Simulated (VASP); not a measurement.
# GaN: two structures compared in the RPA: zincblende and rocksalt

GaN, F-43m (no. 216), 2 atoms in the cell. PBE, RPA total energies; PAW potentials Ga_d_GW, N_GW (PBE set).

## Input

INCAR.step1:
```
EDIFF    = 1E-7           # SCF threshold, eV
EDIFFG   = -0.003         # ionic threshold
ENCUT    = 675            # plane-wave cutoff, eV
GGA      = PE             # functional
IBRION   = 2              # ionic algorithm
ISIF     = 3              # what is computed and relaxed
ISMEAR   = 0              # smearing method
LASPH    = T              # aspherical terms in the spheres
LCHARG   = F              # write CHGCAR
LREAL    = F              # projectors in reciprocal space
LWAVE    = F              # write WAVECAR
NSW      = 40             # ionic steps
PREC     = Accurate       # precision mode
SIGMA    = 0.05           # smearing width, eV
```

INCAR.step3:
```
ALGO     = Normal         # electronic algorithm
EDIFF    = 1E-8           # SCF threshold, eV
ENCUT    = 500            # plane-wave cutoff, eV
GGA      = PE             # functional
ISMEAR   = 0              # smearing method
KPAR     = 4            
LASPH    = T              # aspherical terms in the spheres
LCHARG   = F              # write CHGCAR
LREAL    = F              # projectors in reciprocal space
LWAVE    = T              # write WAVECAR
PREC     = Accurate       # precision mode
SIGMA    = 0.05           # smearing width, eV
```

INCAR.step4, as INCAR.step3 but for:
```
- ALGO = Normal
- LWAVE = T
+ AEXX = 1.0
+ AGGAC = 0.0
+ ALDAC = 0.0
+ ALGO = Eigenval
+ HFRCUT = -1
+ LHFCALC = T
+ LWAVE = F
+ NELM = 1
+ PRECFOCK = Fast
```

INCAR.step5:
```
ALGO     = ACFDT          # electronic algorithm
EDIFF    = 1E-8           # SCF threshold, eV
ENCUT    = 500            # plane-wave cutoff, eV
ESF_SPLINES= T            
GGA      = PE             # functional
ISMEAR   = 0              # smearing method
LASPH    = T              # aspherical terms in the spheres
LCHARG   = F              # write CHGCAR
LREAL    = F              # projectors in reciprocal space
LWAVE    = F              # write WAVECAR
NOMEGA   = 12             # frequency points
PREC     = Accurate       # precision mode
PRECFOCK = Fast         
SIGMA    = 0.05           # smearing width, eV
```

KPOINTS.step1:
```
k-points
0
Gamma
  13 13 13
```

KPOINTS.step3:
```
k-points
0
Gamma
  8 8 8
```

KPOINTS.step5:
```
k-points
0
Gamma
  5 5 5
```

KPOINTS.step6:
```
k-points
0
Gamma
  9 9 9
```

POSCAR.step1:
```
GaN
1.0
    0.0000000000      2.2535006075      2.2535006075
    2.2535006075      0.0000000000      2.2535006075
    2.2535006075      2.2535006075      0.0000000000
Ga N
1 1
Direct
    0.0000000000      0.0000000000      0.0000000000
    0.2500000000      0.2500000000      0.2500000000
```

POSCAR.step2:
```
GaN
1.0
    0.0000000000      2.1177939840      2.1177939840
    2.1177939840      0.0000000000      2.1177939840
    2.1177939840      2.1177939840      0.0000000000
Ga N
1 1
Direct
    0.0000000000      0.0000000000      0.0000000000
    0.5000000000      0.5000000000      0.5000000000
```

Commands (each step's output is kept before the next begins):
```
cat potpaw_PBE.64/Ga_d_GW/POTCAR potpaw_PBE.64/N_GW/POTCAR > POTCAR
cp INCAR.step1 INCAR
cp KPOINTS.step1 KPOINTS
cp POSCAR.step1 POSCAR
mpirun -np 4 vasp_std > vasp.out
cp CONTCAR CONTCAR.first
rm WAVECAR CHG
cp POSCAR.step2 POSCAR
mpirun -np 4 vasp_std > vasp.out
cp CONTCAR CONTCAR.second
rm WAVECAR CHG
cp CONTCAR.first POSCAR
cp INCAR.step3 INCAR
cp KPOINTS.step3 KPOINTS
mpirun -np 4 vasp_std > vasp.out
cp CONTCAR.first POSCAR
cp INCAR.step4 INCAR
mpirun -np 4 vasp_std > vasp.out
rm WAVECAR CHG
cp CONTCAR.first POSCAR
cp INCAR.step5 INCAR
cp KPOINTS.step5 KPOINTS
mpirun -np 4 vasp_std > vasp.out
rm WAVECAR CHG
cp CONTCAR.second POSCAR
cp INCAR.step3 INCAR
cp KPOINTS.step6 KPOINTS
mpirun -np 4 vasp_std > vasp.out
cp CONTCAR.second POSCAR
cp INCAR.step4 INCAR
mpirun -np 4 vasp_std > vasp.out
rm WAVECAR CHG
cp CONTCAR.second POSCAR
cp INCAR.step5 INCAR
cp KPOINTS.step5 KPOINTS
mpirun -np 4 vasp_std > vasp.out
```

## Result

- RPA energy difference (meV/atom): 480.3

Energy of rocksalt less zincblende, each relaxed in PBE:

| Method | meV/atom |
|---|---|
| PBE | 471.6 |
| Exact exchange, no correlation | 725.5 |
| RPA | 480.3 |

VASP 6.6.1 took 2188 s on 4 cores (Intel Xeon Platinum 8375C @ 2.90GHz (Ice Lake)), a shared host.
